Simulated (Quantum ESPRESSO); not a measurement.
# 2H-WSe2, 2 layers, AA' stacking: a series in the field along the normal, part 3 of 4

What law, if any, do the results for 2H-WSe2, 2 layers, AA' stacking follow against the field along the normal?

Quantum ESPRESSO 7.5; plane-wave DFT, PBE, PseudoDojo fully relativistic norm-conserving pseudopotentials.

So far. Step 2 (Variable-cell relaxation of the reference):  The last row is no step: it is a fresh SCF in the final cell with a new plane-wave basis, +2 meV from the row before.

### 5. Band structure, 0 V/Å

Bands along a path place the edges.

m0.bands.in

```
&control
  prefix = 'm0.bands'
  outdir = './out'
  pseudo_dir = './pseudo'
  calculation = 'bands'
  tefield = .true.
  dipfield = .true.
/
&system
  ibrav = 0
  nat = 6
  ntyp = 2
  ecutwfc = 78
  ecutrho = 312
  occupations = 'smearing'
  smearing = 'fd'
  degauss = 0.002
  edir = 3
  emaxpos = 0.97
  eopreg = 0.04
  eamp = 0.0
  noncolin = .true.
  lspinorb = .true.
  nbnd = 98
/
&electrons
  conv_thr = 1e-07
  mixing_beta = 0.4
  electron_maxstep = 120
  mixing_mode = 'local-TF'
/
ATOMIC_SPECIES
  Se  78.9710  Se.dojo-fr-pbe-0.4-standard.upf
  W   183.8400  W.dojo-fr-pbe-0.4-standard.upf
CELL_PARAMETERS angstrom
  3.28475748600000 0.00000000000000 0.00000000000000
  -1.64237874300000 2.84468342800000 0.00000000000000
  0.00000000000000 0.00000000000000 27.68069586800000
ATOMIC_POSITIONS crystal
  Se  0.333333333300 0.666666666700 0.322522690500
  W   0.000000000000 0.000000000000 0.383423378800
  Se  0.333333333300 0.666666666700 0.444312815300
  Se  0.000000000000 0.000000000000 0.555687184700
  W   0.333333333300 0.666666666700 0.616576621200
  Se  0.000000000000 0.000000000000 0.677477309500
K_POINTS crystal_b
4
  0.0000000000 0.0000000000 0.0000000000 10
  0.5000000000 0.0000000000 0.0000000000 10
  0.3333333333 0.3333333333 0.0000000000 10
  0.0000000000 0.0000000000 0.0000000000 1
```

Command:

```bash
> cp -r out/m0.scf.save out/m0.bands.save
> cp out/m0.scf.xml out/m0.bands.xml
> OMP_NUM_THREADS=1 mpirun -n 16 pw.x -nk 16 -in m0.bands.in > m0.bands.out
```

What it wrote:

```text
[banner, memory and clock lines left out]
Program PWSCF v.7.5 starts

          URL

     Presently no symmetry can be used with electric field

     Atomic positions and unit cell read from directory:
     ./out/m0.bands.save/

     G-vector sticks info

     bravais-lattice index     =            0
     lattice parameter (alat)  =       6.2073  a.u.
     unit-cell volume          =    1745.4638 (a.u.)^3
     number of atoms/cell      =            6
     number of atomic types    =            2
     number of electrons       =        92.00
     number of Kohn-Sham states=           98
     kinetic-energy cutoff     =      78.0000  Ry
     charge density cutoff     =     312.0000  Ry
     Exchange-correlation= PBE
                           (   1   4   3   4   0   0   0)
     Non magnetic calculation with spin-orbit

     celldm(1)=   6.207292  celldm(2)=   0.000000  celldm(3)=   0.000000
     celldm(4)=   0.000000  celldm(5)=   0.000000  celldm(6)=   0.000000

     crystal axes: (cart. coord. in units of alat)
               a(1) = (   1.000000   0.000000   0.000000 )
               a(2) = (  -0.500000   0.866025   0.000000 )
               a(3) = (   0.000000   0.000000   8.427014 )

     reciprocal axes: (cart. coord. in units 2 pi/alat)
               b(1) = (  1.000000  0.577350 -0.000000 )
               b(2) = (  0.000000  1.154701  0.000000 )
               b(3) = (  0.000000 -0.000000  0.118666 )

     PseudoPot. # 1 for Se read from file:
     ./pseudo/Se.dojo-fr-pbe-0.4-standard.upf
     Pseudo is Norm-conserving + core correction, Zval = 16.0
     Generated using ONCVPSP code by D. R. Hamann
     Using radial grid of 1214 points, 10 beta functions with:
                l(1) =   0
                l(2) =   0
                l(3) =   1
                l(4) =   1
                l(5) =   1
                l(6) =   1
                l(7) =   2
                l(8) =   2
                l(9) =   2
               l(10) =   2

     PseudoPot. # 2 for W  read from file:
     ./pseudo/W.dojo-fr-pbe-0.4-standard.upf
     Pseudo is Norm-conserving + core correction, Zval = 14.0
     Generated using ONCVPSP code by D. R. Hamann
     Using radial grid of 1396 points, 14 beta functions with:
                l(1) =   0
                l(2) =   0
                l(3) =   1
                l(4) =   1
                l(5) =   1
                l(6) =   1
                l(7) =   2
                l(8) =   2
                l(9) =   2
               l(10) =   2
               l(11) =   3
               l(12) =   3
               l(13) =   3
               l(14) =   3

     atomic species   valence    mass     pseudopotential
     Se               16.00    78.97100     Se( 1.00)
     W                14.00   183.84000     W ( 1.00)

     No symmetry found

   Cartesian axes

     site n.     atom                  positions (alat units)
         1        Se     tau(   1) = (  -0.0000000   0.5773503   2.7179031  )
         2        W      tau(   2) = (   0.0000000   0.0000000   3.2311140  )
         3        Se     tau(   3) = (  -0.0000000   0.5773503   3.7442301  )
         4        Se     tau(   4) = (   0.0000000   0.0000000   4.6827834  )
         5        W      tau(   5) = (  -0.0000000   0.5773503   5.1958995  )
         6        Se     tau(   6) = (   0.0000000   0.0000000   5.7091105  )

     number of k points=    31  Fermi-Dirac smearing, width (Ry)=  0.0020
                       cart. coord. in units 2pi/alat
        k(    1) = (   0.0000000   0.0000000   0.0000000), wk =   0.0322581
        k(    2) = (   0.0500000   0.0288675   0.0000000), wk =   0.0322581
        k(    3) = (   0.1000000   0.0577350   0.0000000), wk =   0.0322581
        k(    4) = (   0.1500000   0.0866025   0.0000000), wk =   0.0322581
        k(    5) = (   0.2000000   0.1154701   0.0000000), wk =   0.0322581
        k(    6) = (   0.2500000   0.1443376   0.0000000), wk =   0.0322581
        k(    7) = (   0.3000000   0.1732051   0.0000000), wk =   0.0322581
        k(    8) = (   0.3500000   0.2020726   0.0000000), wk =   0.0322581
        k(    9) = (   0.4000000   0.2309401   0.0000000), wk =   0.0322581
        k(   10) = (   0.4500000   0.2598076   0.0000000), wk =   0.0322581
        k(   11) = (   0.5000000   0.2886751   0.0000000), wk =   0.0322581
        k(   12) = (   0.4833333   0.3175426   0.0000000), wk =   0.0322581
        k(   13) = (   0.4666667   0.3464102   0.0000000), wk =   0.0322581
        k(   14) = (   0.4500000   0.3752777   0.0000000), wk =   0.0322581
        k(   15) = (   0.4333333   0.4041452   0.0000000), wk =   0.0322581
        k(   16) = (   0.4166667   0.4330127   0.0000000), wk =   0.0322581
        k(   17) = (   0.4000000   0.4618802   0.0000000), wk =   0.0322581
        k(   18) = (   0.3833333   0.4907477   0.0000000), wk =   0.0322581
        k(   19) = (   0.3666667   0.5196152   0.0000000), wk =   0.0322581
        k(   20) = (   0.3500000   0.5484828   0.0000000), wk =   0.0322581
        k(   21) = (   0.3333333   0.5773503   0.0000000), wk =   0.0322581
        k(   22) = (   0.3000000   0.5196152   0.0000000), wk =   0.0322581
        k(   23) = (   0.2666667   0.4618802   0.0000000), wk =   0.0322581
        k(   24) = (   0.2333333   0.4041452   0.0000000), wk =   0.0322581
        k(   25) = (   0.2000000   0.3464102   0.0000000), wk =   0.0322581
        k(   26) = (   0.1666667   0.2886751   0.0000000), wk =   0.0322581
        k(   27) = (   0.1333333   0.2309401   0.0000000), wk =   0.0322581
        k(   28) = (   0.1000000   0.1732051   0.0000000), wk =   0.0322581
        k(   29) = (   0.0666667   0.1154701   0.0000000), wk =   0.0322581
        k(   30) = (   0.0333333   0.0577350   0.0000000), wk =   0.0322581
        k(   31) = (   0.0000000   0.0000000   0.0000000), wk =   0.0322581

     Dense  grid:   162445 G-vectors     FFT dimensions: (  36,  36, 300)

     The potential is recalculated from file :
     ./out/m0.bands.save/charge-density

     Adding external electric field

     Computed dipole along edir(3) :
        Dipole                0.0000 Ry au,          0.0000 Debye
        Dipole field          0.0000 Ry au,

        Potential amp.       -0.0000 Ry
        Total length         50.2166 bohr

     Starting wfcs are  112 randomized atomic wfcs

     Band Structure Calculation
     Davidson diagonalization with overlap
     c_bands:  1 eigenvalues not converged
     c_bands:  2 eigenvalues not converged

     ethr =  1.09E-10,  avg # of iterations = 93.7

     End of band structure calculation

          k = 0.0000 0.0000 0.0000 ( 20265 PWs)   bands (ev):

   -70.3588 -70.3588 -70.3588 -70.3588 -44.6786 -44.6786 -44.6785 -44.6785
[...]
0.1159   0.1159   0.2948   0.2948   1.2516   1.2516   1.4550   1.4550
     2.8904   2.8904   3.2649   3.2649   5.3363   5.3363   5.6011   5.6011
     6.0984   6.0984

          k = 0.2333 0.4041 0.0000 ( 20279 PWs)   bands (ev):

   -70.3489 -70.3489 -70.3489 -70.3489 -44.6773 -44.6773 -44.6770 -44.6770
   -44.6580 -44.6580 -44.6578 -44.6577 -44.6480 -44.6480 -44.6478 -44.6478
   -44.6232 -44.6232 -44.6231 -44.6231 -43.7899 -43.7899 -43.7889 -43.7889
   -43.7720 -43.7719 -43.7707 -43.7707 -43.7686 -43.7686 -43.7662 -43.7662
   -43.7517 -43.7517 -43.7507 -43.7507 -43.7453 -43.7453 -43.7433 -43.7432
   -43.7263 -43.7263 -43.7255 -43.7254 -41.7899 -41.7899 -41.7827 -41.7827
   -32.1085 -32.1085 -32.0938 -32.0937 -32.0196 -32.0196 -32.0179 -32.0179
    -9.6160  -9.6160  -9.4827  -9.4827  -9.2420  -9.2420  -9.1537  -9.1537
    -2.0494  -2.0494  -1.9893  -1.9893  -1.3810  -1.3810  -1.2629  -1.2629
    -0.8560  -0.8560  -0.6166  -0.6166  -0.1904  -0.1904   0.1437   0.1438
     0.4324   0.4324   0.6265   0.6265   1.5361   1.5361   1.7081   1.7081
     2.7069   2.7070   3.0477   3.0477   5.1297   5.1297   5.6501   5.6501
     6.1657   6.1657

          k = 0.2000 0.3464 0.0000 ( 20299 PWs)   bands (ev):

   -70.3504 -70.3504 -70.3504 -70.3504 -44.6775 -44.6775 -44.6773 -44.6773
   -44.6582 -44.6582 -44.6580 -44.6580 -44.6481 -44.6481 -44.6479 -44.6479
   -44.6233 -44.6232 -44.6232 -44.6232 -43.7903 -43.7903 -43.7893 -43.7893
   -43.7724 -43.7723 -43.7711 -43.7710 -43.7680 -43.7680 -43.7662 -43.7662
   -43.7518 -43.7518 -43.7507 -43.7507 -43.7448 -43.7448 -43.7433 -43.7433
   -43.7265 -43.7265 -43.7255 -43.7255 -41.7832 -41.7832 -41.7779 -41.7779
   -32.0879 -32.0879 -32.0806 -32.0806 -32.0082 -32.0082 -32.0032 -32.0032
    -9.9634  -9.9634  -9.8299  -9.8298  -9.4324  -9.4324  -9.3093  -9.3093
    -1.8333  -1.8333  -1.6872  -1.6872  -1.1698  -1.1698  -0.9231  -0.9231
    -0.8150  -0.8150  -0.6726  -0.6726  -0.1428  -0.1428   0.2603   0.2603
     0.8773   0.8773   1.1477   1.1477   1.8162   1.8163   1.9680   1.9680
     2.6072   2.6072   2.9238   2.9238   4.8896   4.8896   5.4464   5.4464
     6.0467   6.0467

          k = 0.1667 0.2887 0.0000 ( 20317 PWs)   bands (ev):

   -70.3522 -70.3522 -70.3522 -70.3522 -44.6777 -44.6777 -44.6776 -44.6776
   -44.6585 -44.6584 -44.6583 -44.6583 -44.6481 -44.6481 -44.6479 -44.6479
   -44.6234 -44.6233 -44.6233 -44.6232 -43.7908 -43.7908 -43.7898 -43.7898
   -43.7728 -43.7727 -43.7716 -43.7715 -43.7673 -43.7673 -43.7662 -43.7662
   -43.7519 -43.7519 -43.7508 -43.7508 -43.7443 -43.7443 -43.7433 -43.7433
   -43.7267 -43.7266 -43.7256 -43.7256 -41.7753 -41.7753 -41.7718 -41.7718
   -32.0646 -32.0645 -32.0631 -32.0630 -31.9936 -31.9936 -31.9869 -31.9869
   -10.3391 -10.3391 -10.2020 -10.2020  -9.6362  -9.6362  -9.4823  -9.4823
    -1.8646  -1.8646  -1.3493  -1.3493  -1.0782  -1.0782  -1.0443  -1.0443
    -0.3983  -0.3983  -0.1508  -0.1508   0.1431   0.1431   0.4595   0.4595
     1.2692   1.2692   1.5934   1.5934   2.0105   2.0105   2.2211   2.2212
     2.5601   2.5601   2.8256   2.8256   4.8707   4.8707   5.3623   5.3623
     5.8654   5.8654

          k = 0.1333 0.2309 0.0000 ( 20311 PWs)   bands (ev):

   -70.3541 -70.3541 -70.3541 -70.3541 -44.6779 -44.6779 -44.6779 -44.6779
   -44.6587 -44.6587 -44.6586 -44.6586 -44.6482 -44.6482 -44.6480 -44.6480
   -44.6234 -44.6234 -44.6234 -44.6233 -43.7912 -43.7912 -43.7903 -43.7903
   -43.7731 -43.7731 -43.7721 -43.7721 -43.7668 -43.7668 -43.7661 -43.7661
   -43.7520 -43.7520 -43.7509 -43.7509 -43.7438 -43.7438 -43.7433 -43.7432
   -43.7268 -43.7268 -43.7258 -43.7257 -41.7672 -41.7672 -41.7652 -41.7652
   -32.0467 -32.0467 -32.0457 -32.0457 -31.9723 -31.9723 -31.9667 -31.9666
   -10.6995 -10.6995 -10.5584 -10.5584  -9.8316  -9.8316  -9.6519  -9.6519
    -2.2111  -2.2111  -1.6227  -1.6227  -0.6102  -0.6102  -0.5575  -0.5575
    -0.1126  -0.1126   0.3631   0.3631   0.7328   0.7328   0.8534   0.8534
     1.4663   1.4663   1.7424   1.7424   2.1287   2.1288   2.4151   2.4151
     2.6599   2.6599   2.8192   2.8192   5.0751   5.0751   5.4735   5.4735
     5.8179   5.8191

          k = 0.1000 0.1732 0.0000 ( 20319 PWs)   bands (ev):

   -70.3560 -70.3560 -70.3560 -70.3560 -44.6782 -44.6782 -44.6781 -44.6781
   -44.6590 -44.6589 -44.6589 -44.6589 -44.6483 -44.6483 -44.6480 -44.6480
   -44.6235 -44.6234 -44.6234 -44.6234 -43.7916 -43.7916 -43.7908 -43.7908
   -43.7734 -43.7734 -43.7726 -43.7726 -43.7663 -43.7663 -43.7660 -43.7660
   -43.7521 -43.7521 -43.7511 -43.7511 -43.7434 -43.7434 -43.7431 -43.7431
   -43.7269 -43.7269 -43.7260 -43.7259 -41.7597 -41.7596 -41.7588 -41.7587
   -32.0356 -32.0356 -32.0347 -32.0347 -31.9455 -31.9455 -31.9424 -31.9424
   -11.0109 -11.0109 -10.8668 -10.8668 -10.0005 -10.0005  -9.8008  -9.8008
    -2.5737  -2.5737  -1.9761  -1.9761  -0.0264  -0.0264   0.0222   0.0222
     0.1487   0.1487   0.7865   0.7865   1.3304   1.3304   1.4198   1.4198
     1.4361   1.4361   1.6029   1.6029   2.1911   2.1911   2.4941   2.4942
     2.8376   2.8376   3.0715   3.0715   5.4093   5.4093   5.6679   5.6679
     5.8994   5.8994

          k = 0.0667 0.1155 0.0000 ( 20307 PWs)   bands (ev):

   -70.3575 -70.3575 -70.3574 -70.3574 -44.6784 -44.6784 -44.6783 -44.6783
   -44.6591 -44.6591 -44.6591 -44.6591 -44.6484 -44.6484 -44.6481 -44.6481
   -44.6235 -44.6235 -44.6235 -44.6234 -43.7919 -43.7919 -43.7913 -43.7913
   -43.7736 -43.7736 -43.7731 -43.7730 -43.7660 -43.7660 -43.7658 -43.7658
   -43.7520 -43.7520 -43.7513 -43.7513 -43.7431 -43.7430 -43.7430 -43.7429
   -43.7269 -43.7268 -43.7262 -43.7261 -41.7536 -41.7536 -41.7533 -41.7533
   -32.0297 -32.0297 -32.0293 -32.0293 -31.9198 -31.9197 -31.9187 -31.9187
   -11.2490 -11.2490 -11.1034 -11.1034 -10.1300 -10.1300  -9.9160  -9.9160
    -2.8672  -2.8672  -2.2662  -2.2662   0.3301   0.3301   0.5481   0.5481
     0.5948   0.5948   1.1641   1.1641   1.3090   1.3090   1.4136   1.4136
     1.8110   1.8110   1.9120   1.9120   2.2636   2.2636   2.4902   2.4902
     2.9348   2.9348   3.3833   3.3833   5.8528   5.8528   5.9483   5.9483
     6.0700   6.0700

          k = 0.0333 0.0577 0.0000 ( 20293 PWs)   bands (ev):

   -70.3584 -70.3584 -70.3584 -70.3584 -44.6785 -44.6785 -44.6785 -44.6785
   -44.6593 -44.6593 -44.6592 -44.6592 -44.6484 -44.6484 -44.6481 -44.6481
   -44.6236 -44.6235 -44.6235 -44.6235 -43.7920 -43.7920 -43.7917 -43.7917
   -43.7737 -43.7737 -43.7734 -43.7734 -43.7659 -43.7659 -43.7656 -43.7656
   -43.7520 -43.7520 -43.7514 -43.7514 -43.7429 -43.7429 -43.7428 -43.7428
   -43.7268 -43.7267 -43.7264 -43.7264 -41.7498 -41.7497 -41.7497 -41.7497
   -32.0270 -32.0270 -32.0270 -32.0270 -31.9018 -31.9018 -31.9016 -31.9016
   -11.3981 -11.3981 -11.2518 -11.2518 -10.2111 -10.2111  -9.9885  -9.9885
    -3.0555  -3.0555  -2.4538  -2.4538   0.4973   0.4973   0.9388   0.9388
     0.9564   0.9564   1.2108   1.2108   1.2655   1.2655   1.6051   1.6051
     2.0415   2.0415   2.0995   2.0995   2.4171   2.4171   2.4617   2.4617
     2.9648   2.9648   3.5776   3.5776   6.2077   6.2077   6.2335   6.2335
     6.3586   6.3587

          k = 0.0000 0.0000 0.0000 ( 20265 PWs)   bands (ev):

   -70.3588 -70.3588 -70.3588 -70.3588 -44.6786 -44.6786 -44.6785 -44.6785
   -44.6593 -44.6593 -44.6592 -44.6592 -44.6484 -44.6484 -44.6481 -44.6481
   -44.6235 -44.6235 -44.6235 -44.6235 -43.7919 -43.7919 -43.7919 -43.7919
   -43.7736 -43.7736 -43.7736 -43.7736 -43.7658 -43.7658 -43.7655 -43.7655
   -43.7519 -43.7519 -43.7515 -43.7515 -43.7428 -43.7428 -43.7427 -43.7427
   -43.7266 -43.7266 -43.7266 -43.7266 -41.7484 -41.7484 -41.7484 -41.7484
   -32.0263 -32.0263 -32.0263 -32.0263 -31.8954 -31.8954 -31.8954 -31.8954
   -11.4488 -11.4488 -11.3023 -11.3023 -10.2387 -10.2387 -10.0132 -10.0132
    -3.1202  -3.1202  -2.5185  -2.5185   0.5562   0.5562   1.0330   1.0330
     1.0411   1.0411   1.2325   1.2325   1.2931   1.2931   1.8095   1.8095
     2.0402   2.0402   2.1277   2.1277   2.4619   2.4619   2.4940   2.4940
     2.9678   2.9678   3.6362   3.6362   6.2496   6.2496   6.2876   6.2876
     6.4692   6.4692

     XML data file, pseudopotentials, collected wavefunctions

                                        0.00s GPU  (     254 calls)
```

Elapsed: 4.3 min, on 16 MPI ranks of Arm Neoverse V1, shared host; peak memory 8 GiB; 68 min of CPU time.

Band numbers count within the set of bands kept for display. Electronic bands along the path, in eV, zero at the highest filled level of the SCF mesh; v1 is the highest filled band, c1 the lowest empty one:

| point | v4 | v3 | v2 | v1 | c1 | c2 | c3 | c4 |
| --- | --- | --- | --- | --- | --- | --- | --- | --- |
| Γ | -0.73 | -0.73 | -0.06 | -0.06 | 2.55 | 2.55 | 2.59 | 2.59 |
| halfway | -1.19 | -1.19 | -1.12 | -1.12 | 1.50 | 1.50 | 1.89 | 1.89 |
| M | -1.06 | -1.06 | -0.97 | -0.97 | 2.14 | 2.14 | 2.16 | 2.16 |
| halfway | -0.81 | -0.81 | -0.42 | -0.42 | 1.88 | 1.88 | 2.08 | 2.08 |
| K | -0.47 | -0.47 | 0.00 | 0.00 | 1.38 | 1.38 | 1.44 | 1.44 |
| halfway | -1.14 | -1.14 | -0.87 | -0.87 | 1.17 | 1.17 | 1.66 | 1.66 |
| Γ | -0.73 | -0.73 | -0.06 | -0.06 | 2.55 | 2.55 | 2.59 | 2.59 |

Along this path the valence top lies at K and the conduction bottom between K and Γ.

### 6. SCF with pw.x, 0.1 V/Å

m1.scf.in

```
&control
  prefix = 'm1.scf'
  outdir = './out'
  pseudo_dir = './pseudo'
  calculation = 'scf'
  tprnfor = .true.
  tefield = .true.
  dipfield = .true.
/
&system
  ibrav = 0
  nat = 6
  ntyp = 2
  ecutwfc = 78
  ecutrho = 312
  occupations = 'smearing'
  smearing = 'fd'
  degauss = 0.002
  edir = 3
  emaxpos = 0.97
  eopreg = 0.04
  eamp = 0.00194469
  noncolin = .true.
  lspinorb = .true.
  nbnd = 98
/
&electrons
  conv_thr = 1e-09
  mixing_beta = 0.4
  electron_maxstep = 120
  mixing_mode = 'plain'
  startingpot = 'file'
/
ATOMIC_SPECIES
  Se  78.9710  Se.dojo-fr-pbe-0.4-standard.upf
  W   183.8400  W.dojo-fr-pbe-0.4-standard.upf
CELL_PARAMETERS angstrom
  3.28475748600000 0.00000000000000 0.00000000000000
  -1.64237874300000 2.84468342800000 0.00000000000000
  0.00000000000000 0.00000000000000 27.68069586800000
ATOMIC_POSITIONS crystal
  Se  0.333333333300 0.666666666700 0.322522690500
  W   0.000000000000 0.000000000000 0.383423378800
  Se  0.333333333300 0.666666666700 0.444312815300
  Se  0.000000000000 0.000000000000 0.555687184700
  W   0.333333333300 0.666666666700 0.616576621200
  Se  0.000000000000 0.000000000000 0.677477309500
K_POINTS automatic
  6 6 1 0 0 0
```

Command:

```bash
> cp -r out/m0.scf.save out/m1.scf.save
> OMP_NUM_THREADS=1 mpirun -n 16 pw.x -nk 2 -in m1.scf.in > m1.scf.out
```

What it wrote:

```text
[banner, memory and clock lines left out]
Program PWSCF v.7.5 starts
[...]
number of electrons       =        92.00
     number of Kohn-Sham states=           98
     kinetic-energy cutoff     =      78.0000  Ry
     charge density cutoff     =     312.0000  Ry
[...]
number of k points=    20  Fermi-Dirac smearing, width (Ry)=  0.0020
[...]
Dense  grid:   162445 G-vectors     FFT dimensions: (  36,  36, 300)
     The initial density is read from file :
[...]
Starting wfcs are  112 randomized atomic wfcs
[...]
estimated scf accuracy    <       0.02512009 Ry
[...]
estimated scf accuracy    <       0.91628809 Ry
[...]
estimated scf accuracy    <       0.00649212 Ry
[...]
estimated scf accuracy    <       0.00163205 Ry
[...]
estimated scf accuracy    <       0.00093240 Ry
[...]
estimated scf accuracy    <       0.00068939 Ry
[...]
estimated scf accuracy    <       0.00039219 Ry
[...]
estimated scf accuracy    <       0.00017089 Ry
[...]
estimated scf accuracy    <       0.00008531 Ry
[...]
estimated scf accuracy    <       0.00001406 Ry
[...]
estimated scf accuracy    <       0.00000832 Ry
[...]
estimated scf accuracy    <       0.00000112 Ry
[...]
estimated scf accuracy    <       0.00000093 Ry
[...]
estimated scf accuracy    <       0.00000005 Ry
[...]
estimated scf accuracy    <       0.00000004 Ry
[...]
estimated scf accuracy    <       0.00000001 Ry
[...]
Computed dipole along edir(3) :
        Dipole                0.1098 Ry au,          0.2790 Debye
        Dipole field          0.0008 Ry au,
        E field amplitude [Ha a.u.]:  1.9447E-03
        Potential amp.        0.1159 Ry
        Total length         50.2166 bohr
[...]
the Fermi energy is     4.2946 ev
!    total energy              =   -1273.94421528 Ry
     estimated scf accuracy    <          2.0E-10 Ry
     smearing contrib. (-TS)   =      -0.00000000 Ry
     internal energy E=F+TS    =   -1273.94421528 Ry
[...]
one-electron contribution =   -9199.02192183 Ry
     hartree contribution      =    4597.26867695 Ry
     xc contribution           =    -260.29071398 Ry
     ewald contribution        =    3588.10008379 Ry
     electric field correction =      -0.00034021 Ry
     convergence has been achieved in  17 iterations
[...]
Total force =     0.009158     Total SCF correction =     0.000124
[...]
```

It took 5.3 min on 16 MPI ranks; peak memory 3.2 GiB; 85 min of CPU time.

This step gave:

| Property | Result |
| --- | --- |
| free energy | -17332.8940 eV |
| Fermi energy | 4.295 eV |
| dipole along the normal | 0.05809 e·Å |
| valence top, on the run's zero | 3.756 eV |
| conduction bottom, on the run's zero | 4.868 eV |
| gap by band count | 1.112 eV |

(Continued in part 4 of 4.)

[Logs are printed without paths, hosts, clocks, repeated set-up lines and the standing remarks that a program may print on its own settings, such as how far it seeks lower states.]

[Hosts, paths, dates, database ids (printed as entryN), source tags and the programs' standing remarks are cut or masked in the printed files.]

[Maps of the electrostatic potential energy from the unnamed code leave out the sawtooth potential of an applied field or a dipole correction, so their vacuum need not be flat; planar profiles and work functions include it.]
